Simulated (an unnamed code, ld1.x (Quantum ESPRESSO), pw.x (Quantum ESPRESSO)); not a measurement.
From atom to crystal: TM potential for Ca

Ca, norm-conserving Troullier–Martins (Kleinman–Bylander form), made with ld1.x (Quantum ESPRESSO) 7.5 (PBE, scalar-relativistic). Core [Ar], reference 3d0 4s2 4p0. Waves: 4p (bound, empty): rc 3.10 bohr; 3d (bound, empty): rc 3.25 bohr; 4s (bound): rc 2.35 bohr. Local part: the s channel. Core correction: a·sin(br)/r model core inside 1.90 bohr.

Crystal test: sc Ca in pw.x 7.5, no spin, 9³ k-points, Fermi–Dirac smearing 0.01 Ry, cutoffs 50/200 Ry. The reference is all-electron LAPW (unnamed code) with the same functional, mesh and smearing; V0 and B0 come from Birch–Murnaghan fits to the pressures at five volumes. Errors are pseudo minus all-electron; Δ is the rms difference of the E(V) curves that follow from these fits, minima aligned, over ±6 % about the mean V0. Mesh and smearing are coarse, so the numbers serve the comparison and aren't converged zero-temperature values; the lattice is a test structure that the element need not adopt.

All-electron: a0 = 3.537 Å (V0 = 44.24 Å³/atom), B0 = 10.4 GPa.

**Question.** How far does the potential miss the all-electron equation of state?

**Answer.** mean pressure error (GPa): +0.15; a0 (Å): 3.553; a0 error (%): +0.45; B0 error (%): +3.3; Δ (meV/atom): 1.4.

| V (Å³/atom) | P all-electron (GPa) | P pseudo (GPa) |
| --- | --- | --- |
| 42.077 | 0.56 | 0.76 |
| 43.185 | 0.26 | 0.43 |
| 44.292 | -0.01 | 0.14 |
| 45.399 | -0.26 | -0.13 |
| 46.507 | -0.48 | -0.37 |

**Question.** At the middle volume, how do free energy and pressure move when the wave cutoff is lowered (ecutrho kept at four times it)?

**Answer.**

| cutoff (Ry) | shift of F (meV/atom) | shift of P (GPa) |
| --- | --- | --- |
| 22 | +18.2 | -0.25 |
| 30 | +4.6 | -0.01 |
| 40 | +1.4 | -0.03 |

Input at the middle volume:

```
&control
  calculation='scf', prefix='x', pseudo_dir='./', outdir='./tmp', tstress=.true., disk_io='none'
/
&system
  ibrav=0, nat=1, ntyp=1, ecutwfc=50, ecutrho=200, nbnd=8,
  occupations='smearing', smearing='fd', degauss=0.01
/
&electrons
  conv_thr=1e-09, mixing_beta=0.4, electron_maxstep=70
/
ATOMIC_SPECIES
Ca 1.0 Ca.UPF
CELL_PARAMETERS angstrom
  3.53814068 0.00000000 0.00000000
  0.00000000 3.53814068 0.00000000
  0.00000000 0.00000000 3.53814068
ATOMIC_POSITIONS crystal
Ca 0.0000 0.0000 0.0000
K_POINTS automatic
9 9 9 0 0 0
```

```bash
pw.x < Ca.scf.in > Ca.scf.out
```

Lines of the output:

```
Message from routine setup:
     using ibrav=0 with symmetry is DISCOURAGED, use correct ibrav instead
     lattice parameter (alat)  =       6.6861  a.u.
     unit-cell volume          =     298.8972 (a.u.)^3
     number of electrons       =         2.00
     number of Kohn-Sham states=            8
     kinetic-energy cutoff     =      50.0000  Ry
     charge density cutoff     =     200.0000  Ry
     scf convergence threshold =      1.0E-09
     Exchange-correlation= PBE
     number of k points=    35  Fermi-Dirac smearing, width (Ry)=  0.0100
     iteration #  1     ecut=    50.00 Ry     beta= 0.40
     total energy              =      -4.56454678 Ry
     estimated scf accuracy    <       0.00258535 Ry
     iteration #  2     ecut=    50.00 Ry     beta= 0.40
     total energy              =      -4.56493305 Ry
     estimated scf accuracy    <       0.00099260 Ry
     iteration #  3     ecut=    50.00 Ry     beta= 0.40
     total energy              =      -4.56497564 Ry
     estimated scf accuracy    <       0.00000375 Ry
     iteration #  4     ecut=    50.00 Ry     beta= 0.40
     c_bands:  1 eigenvalues not converged
     c_bands:  1 eigenvalues not converged
     c_bands:  1 eigenvalues not converged
     c_bands:  1 eigenvalues not converged
     c_bands:  1 eigenvalues not converged
     c_bands:  1 eigenvalues not converged
     c_bands:  1 eigenvalues not converged
     c_bands:  1 eigenvalues not converged
     total energy              =      -4.56500489 Ry
     estimated scf accuracy    <       0.00000330 Ry
     iteration #  5     ecut=    50.00 Ry     beta= 0.40
     total energy              =      -4.56500525 Ry
     estimated scf accuracy    <       0.00000001 Ry
     iteration #  6     ecut=    50.00 Ry     beta= 0.40
     total energy              =      -4.56500526 Ry
     estimated scf accuracy    <       0.00000005 Ry
     iteration #  7     ecut=    50.00 Ry     beta= 0.40
     total energy              =      -4.56500527 Ry
     estimated scf accuracy    <       0.00000001 Ry
     iteration #  8     ecut=    50.00 Ry     beta= 0.40
     the Fermi energy is     1.8465 ev
!    total energy              =      -4.56500527 Ry
     estimated scf accuracy    <          3.7E-10 Ry
     smearing contrib. (-TS)   =      -0.00522011 Ry
     The total energy is F=E-TS. E is the sum of the following terms:
     one-electron contribution =       1.16089095 Ry
     hartree contribution      =       0.00031341 Ry
     xc contribution           =      -4.02356331 Ry
     ewald contribution        =      -1.69742621 Ry
     convergence has been achieved in   8 iterations
          total   stress  (Ry/bohr**3)                   (kbar)     P=        1.35
     Message from routine punch:
     Nothing written, as per user request (disk_io='none')
```

The run at the middle volume (35 k-points, 8 iterations) took about 4.2 s on one core of a shared host (Neoverse-V1, 64 threads, 495 GiB, load 18).
